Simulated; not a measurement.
The cell below belongs to a search over invented structures; it isn't taken from experiment.

Input and command of a plane-wave DFT calculation:

```yaml
crystal:
  lattice:
    - [3.89340787, -5.39736717, 0.0]
    - [3.89340787, 5.39736717, 0.0]
    - [0.0, 0.0, 7.93050998]
  atoms:
    - { symbol: Cs, position: [0.58090162, 0.41909838, 0.34301454] }
    - { symbol: Cs, position: [0.41909838, 0.58090162, 0.84301454] }
    - { symbol: Cs, position: [0.10579509, 0.89420491, 0.61258823] }
    - { symbol: Cs, position: [0.89420491, 0.10579509, 0.11258823] }
    - { symbol: S, position: [0.07227146, 0.38687688, 0.49869746] }
    - { symbol: S, position: [0.92772854, 0.61312312, 0.99869746] }
    - { symbol: S, position: [0.61312312, 0.92772854, 0.49869746] }
    - { symbol: S, position: [0.38687688, 0.07227146, 0.99869746] }
    - { symbol: S, position: [0.20079709, 0.79920291, 0.15630229] }
    - { symbol: S, position: [0.79920291, 0.20079709, 0.65630229] }
basis:
  ecutwfc: 420
kpoints:
  mp_grid: { grid: [3, 3, 2] }
hamiltonian:
  xc: pbe
scf:
  occupations: { method: gaussian, width: 0.2 }
  lower_state_search: "off"
output:
  forces: true
  stress: true
  eigenvalues: true
relax:
  adjacent_minimum: "off"
  f_tol: 0.08
  max_steps: 16
  cell: { stress_tol: 0.8 }
```

```bash
dft run input.yaml --threads 1 --pin off --max-ram 2560MiB --backend cpu --events-out ev --progress --plain --runs-dir out
```

Processor: Intel(R) Xeon(R) Platinum 8488C (Sapphire Rapids), 1 thread, on a host shared with other jobs.

Estimate time, memory and problem size.

About 63 s, peak memory 0.66 GiB. It solves 46 bands at 8 k points (after reduction by symmetry) with about 7141 plane waves (on the last cell), in 35 SCF iterations over 6 ionic steps.
